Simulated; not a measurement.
LaN: input and output

Input file of the program:

```yaml
crystal:
  lattice:
    - [0.0, 3.843555, 0.0]
    - [6.789985, -1.921778, 0.0]
    - [0.557303, 0.0, -6.759789]
  atoms:
    - { symbol: "N", position: [0.0221, 0.0442, 0.9167] }
    - { symbol: "N", position: [0.9779, 0.9558, 0.0833] }
    - { symbol: La, position: [0.3559, 0.7118, 0.908] }
    - { symbol: La, position: [0.6441, 0.2882, 0.092] }
    - { symbol: "N", position: [0.2441, 0.4882, 0.2514] }
    - { symbol: "N", position: [0.7559, 0.5118, 0.7486] }
    - { symbol: La, position: [0.154, 0.308, 0.6074] }
    - { symbol: La, position: [0.846, 0.692, 0.3926] }
  symmetry: { tolerance: 0.0003 }
kpoints:
  mp_grid: { grid: [7, 7, 4], shift: [0, 0, 0] }
  band_path:
    path:
      - [0.0, 0.0, 0.0]
      - [0.54032557, -0.27016278, 0.0]
      - [0.45967443, -0.72983722, 0.0]
      - [0.0, -0.5, 0.0]
      - [0.0, 0.0, 0.0]
      - [0.0, -0.5, -0.5]
      - [0.46630823, -0.73315412, -0.5]
      - [0.53369177, -0.26684588, -0.5]
      - [0.0, 0.0, -0.5]
      - [0.0, 0.0, 0.0]
      - [0.5, -0.5, -0.5]
    npoints: 6
magnetization:
  spin_polarized: false
scf:
  occupations: { method: fermi_dirac, width: 0.0548 }
  lower_state_search: "off"
  max_iter: 200
hamiltonian:
  pseudopotentials: { kind: paw }
  xc: r2scan
total_charge: 1
basis:
  ecutwfc: 500
  fft_grid_basis: typed
output:
  forces: true
  stress: true
  eigenvalues: true
  bader: true
  populations: true
  elf: true
  write_potential: true
  volumetric_format: npy
  dos:
    e_range: [-12, 8]
    de: 0.05
    projected: { site_lists: { La: [La], "N": ["N"] } }
checkpoint:
  read: saved_state
```

The run starts from an earlier solution of this cell. 

Excerpt of what it printed:

```
La: projections on atomic orbitals take those of the free atom [Kr 4d10] 4f0 5s2 5p6 5d1 6s2, of charge +0.00 (hamiltonian.pseudopotentials.projection_atoms); the dataset's partial waves leave at most 1.9e-5 of an orbital's norm unspanned inside its sphere
Pseudopotentials: kind: paw
Pseudopotential: N, paw, valence charge 5, recommended cutoff 500 eV (meta_gga), N.paw
Pseudopotential: La, paw, valence charge 11, recommended cutoff 500 eV (meta_gga), La.paw
Functional definition: r2SCAN
  exchange = r2scan_x(k0 = k0, k1 = k1, a1 = a1)
  correlation = r2scan_c
Crystal: 8 atoms, lattice volume = 176.415 Å³
Basis set: ecut = 500 eV, 4457 PW (Γ), exchange–correlation on 120×216×200 points (64 copies of the dense FFT grid, shifted against one another)
Bands: 40, of which v1, the nominal top of the filled ones, is band 32 counted from 1 (31 counted from 0)
Symmetry: 4 space group operations
Space group: C2/m (ITA 12), of the structure as read, at distance tolerance 1.7e-3 Å
k-points: 60 of 196
Initial density: read from a saved state, or passed on in memory by an earlier SCF of this step, an earlier step, the calling program or the single point that the run made first
Functional: x = r2scan, c = r2scan; τ floored in thin density (d = 2e-4 eV/Å³)
SCF iter   1: F=-26617.5499 eV  Δρ=1.09e-3  dr2=2.74e-3  dr2_τ=1.45e-3
SCF iter   2: F=-26617.5525 eV  Δρ=5.06e-4  dr2=2.02e-4  dr2_τ=1.26e-4
SCF iter   3: F=-26617.5526 eV  Δρ=2.48e-4  dr2=9.78e-5  dr2_τ=1.76e-5
SCF iter   4: F=-26617.5525 eV  Δρ=8.55e-5  dr2=2.14e-5  dr2_τ=2.43e-6
SCF iter   5: F=-26617.5525 eV  Δρ=5.12e-5  dr2=5.01e-6  dr2_τ=7.51e-7
SCF iter   6: F=-26617.5525 eV  Δρ=1.20e-5  dr2=6.17e-7  dr2_τ=1.25e-8
SCF iter   7: F=-26617.5525 eV  Δρ=5.17e-6  dr2=1.03e-7  dr2_τ=9.32e-10
SCF iter   8: F=-26617.5525 eV  Δρ=1.86e-6  dr2=1.75e-8  dr2_τ=4.22e-10
Free energy (F): -26617.5525 eV
Harris-Foulkes:  -26617.5525 eV  (|F-HF|=3.20e-9)
Internal energy: -26617.4932 eV  (E = F + TS)
E sigma→0 (E₀):  -26617.5229 eV
Entropy (-TS):   -0.0593 eV (-7.411 meV/atom)
Fermi energy:    10.8806 eV
--- Per-component energies (eV) ---
  E_band       = -199.0972
  E_kinetic    = 1265.6464
  E_local      = -2610.8651  (includes V_loc(G=0)·N_el)
  E_nonlocal   = 554.6891
  E_hartree    = 914.5121
  E_xc         = -755.6378
  E_vxc        = -963.9767  (∫ρ·V_xc dr)
  E_paw        = -22262.5956  (= ΣΔE_a)
  E_vpaw       = -325.7601  (= ΣTr[D̂ρ^β])
  E_aug_tail   = 0.0000  (compensation charges beyond the density's cutoff)
  E_vtau       = 52.1429  (kinetic-family band-sum trace: ∫τ·v_τ [+ j·A + Jᵃ·Aᵃ] dr)
  E_ewald      = -3723.3981
  E_core_change = 0.1558  (= ΣΔE_core)
  E_smearing   = -0.0593  (= −TS)
  E_deformation_potential = 18.2185  (in the stress; not in F)
--- Forces (eV/Å), atoms counted from 1 ---
  atom   1  N      1.4276     0.0000     1.5674
  atom   2  N     -1.4276     0.0000    -1.5674
  atom   3  La     1.3611     0.0000    -0.1514
  atom   4  La    -1.3611     0.0000     0.1514
  atom   5  N      0.3284     0.0000     0.1267
  atom   6  N     -0.3284     0.0000    -0.1267
  atom   7  La    -1.4237     0.0000    -0.7780
  atom   8  La     1.4237     0.0000     0.7780
--- Stress (GPa, compression-positive) ---
       -0.0191       0.0000      -0.0517
        0.0000      -1.3992       0.0000
       -0.0517       0.0000      -0.3364
  P = ⅓ Tr σ = -0.5849 GPa (-5.849 kbar)
--- Löwdin populations: 8 sites ---
  site symbol       q [e]
     0      N      5.2559
     1      N      5.2559
     2     La     10.2199
     3     La     10.2199
     4      N      5.6064
     5      N      5.6064
     6     La     10.3209
     7     La     10.3209
  spilling = 0.0031 (of n_electrons = 63.0000)
--- Bader charges: 8 sites ---
  site symbol  charge [e]  shift [e]
     0      N     -0.8651     0.0000
     1      N     -0.8651     0.0000
     2     La      1.6775     0.0000
     3     La      1.6775     0.0000
     4      N     -1.8179     0.0000
     5      N     -1.8179     0.0000
     6     La      1.5055     0.0000
     7     La      1.5055     0.0000
```

Total energies depend on the potentials used, so only differences within one code and one set of settings carry meaning.

Origin: a known structure type with other elements, at an estimated volume, so it need not be a known compound. Caveats: many states at the Fermi level without spin polarisation, so a magnetic state may lie lower; atoms or cell far from equilibrium; charged cell with a uniform background; f levels without a U or exact exchange are poorly placed.

The run behind this (8 atoms in its input) took 2.3 min of wall time on one thread (processor not recorded). The program was a development build.
